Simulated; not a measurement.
Computed with DFT PBE, scalar-relativistic, plane waves, PAW. All cells share a 420 eV cutoff and Γ-centred k meshes spaced at most about 0.3 Å⁻¹ (about 0.25 or finer for metals, 2π included). No spin polarisation in the final relaxations.

All energies are static (0 K, no zero-point motion).

Two relaxed structures of GePt3:

A. Space group P-6m2 (No. 187), hexagonal, a = 5.446 Å, c = 3.636 Å. Ge has 6 Pt at 2.45 Å; Pt has 2 Ge at 2.45 Å, 2 Pt at 2.60 Å and 2 Pt at 2.84 Å.

B. Space group P6/mmm (No. 191), hexagonal, a = 5.381 Å, c = 2.721 Å. Ge is surrounded by 6 Pt at 2.69 Å and 2 Ge at 2.72 Å; Pt has 6 Pt at 2.69–2.72 Å and 2 Ge at 2.69 Å.

Question: Which would you expect to be lower, and how large is the difference?

Answer: B is lower, by 149 meV/atom. A has space group P-6m2 (No. 187), 23.4 Å³/atom and no gap on its mesh; B has space group P6/mmm (No. 191), 17.1 Å³/atom and no gap. The denser one is the lower, and pressure would at first widen the difference. Both come from invented guesses. A third cell relaxed alike, in R-3m, lies 85 meV/atom below the lower of the two.

These runs have no spin–orbit coupling, which can matter for Pt. Cells relaxed within their symmetry can be saddle points; a later kick test found a lower structure for GePt3 P-6m2.

Timing: 3 of the runs behind this (PBE cell relaxation; inputs of 4 atoms) took 45 to 54 s of wall time each, on 1 to 4 threads of AMD EPYC 7R43 (Zen 3) or Intel Xeon 6975P-C (Granite Rapids). Launch command of the longest: `dft run input.yaml --threads 1 --pin off --max-ram 2560MiB --backend cpu --events-out ev --progress --plain --runs-dir out`. The hosts were shared with other jobs. The program was a development build.
